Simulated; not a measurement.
GaP (zincblende), relaxed with r2SCAN. The symmetry is F-43m (No. 216, cubic); a = 5.451 Å in the conventional setting, 20.24 Å³ an atom. Around Ga lie 4 P at 2.36 Å; around P lie 4 Ga at 2.36 Å.

The axes x, y and z are those of this cell:
```
CELL_PARAMETERS angstrom
0.00000 2.72540 2.72540
2.72540 0.00000 2.72540
2.72540 2.72540 0.00000
ATOMIC_POSITIONS crystal
Ga 0.00000 0.00000 0.00000
P 0.25000 0.25000 0.25000
```

Unstrained: With PBE the valence top lies at Γ and the conduction bottom at Γ–X (0.85 of the way from Γ), 1.592 eV higher; the smallest vertical gap, at Γ, is 1.827 eV. r2SCAN gives an indirect gap of 1.844 eV, from Γ to Γ–X (0.85 of the way from Γ); the least direct gap is 2.364 eV at Γ. The HSE06 gap is indirect, 2.260 eV (Γ to Γ–X (0.85 of the way from Γ)), below the direct gap of 2.799 eV at Γ. Meshes: PBE 8×8×8, r2SCAN 8×8×8, HSE06 6×6×6. Strains are changes of length per length. After each strain the atoms were relaxed again with r2SCAN within the symmetry that the strain leaves, so tilts or polar shifts that break it weren't tested; points keep the names that they have in the unstrained zone. The values are computed, spin-unpolarised, and not measurements.

**Question.** Apply uniaxial +4.16 % along x, other directions held. How far does the gap move, against the unstrained cell?

**Answer.** PBE: the gap goes from 1.592 to 1.400 eV (-0.192 eV); it turns from indirect (Γ → Γ–X (0.85)) to direct (Γ); with PBE the top three valence levels at Γ, degenerate before, become 2+1 from the top over 237 meV. HSE06: the gap goes from 2.260 to 2.198 eV (-0.062 eV); the edges go from Γ → Γ–X (0.85) to Γ → X.

**Question.** Apply uniaxial +3.31 % along [111], other directions held. How far does the gap move, against the unstrained cell?

**Answer.** PBE: the gap goes from 1.592 to 1.391 eV (-0.201 eV); the edges go from Γ → Γ–X (0.85) to Γ → L; with r2SCAN the top three valence levels at Γ, degenerate before, become 2+1 from the top over 239 meV. r2SCAN: the gap goes from 1.844 to 1.740 eV (-0.104 eV); the edges go from Γ → Γ–X (0.85) to Γ → L. HSE06: the gap goes from 2.260 to 2.187 eV (-0.073 eV); the edges go from Γ → Γ–X (0.85) to Γ → X. The r2SCAN energy rises by 12.1 meV an atom.

**Question.** Apply biaxial -3.45 % in x and y, z held. How far does the gap move, against the unstrained cell?

**Answer.** PBE: the gap goes from 1.592 to 1.283 eV (-0.309 eV); with r2SCAN the top three valence levels at Γ, degenerate before, become 2+1 from the top over 233 meV. r2SCAN: the gap goes from 1.844 to 1.529 eV (-0.315 eV). HSE06: the gap goes from 2.260 to 1.945 eV (-0.315 eV). The r2SCAN energy rises by 33.4 meV an atom.

Where an edge lies off the special points, it is a point of the mesh or the k point where a search put PBE's edge or least direct gap, reused for the other functionals, whose own edges may lie a little apart.

The meshes of the hybrids are coarse, so their gaps aren't converged to the digits shown.

The splittings at Γ are without spin-orbit coupling, which regroups them where it is of like size or larger.

Wall time of the runs with 2 atoms in the input: PBE single point (4 runs), 0.68 to 1.1 s each; r2SCAN single point (3 runs), 1.4 to 2.3 s each; HSE06 single point (4 runs), 15 to 34 s each. They ran on 4 threads of Intel Xeon 6975P-C (Granite Rapids) or Intel Xeon at 2.7 GHz. Launch command of the longest: `dft run input.yaml --threads 4 --pin off --max-ram 4608MiB --backend cpu --events-out ev --progress --plain --runs-dir out`. The times give a sense of scale, and aren't a controlled comparison. The hosts were shared, so the times are rough. The program was a development build.
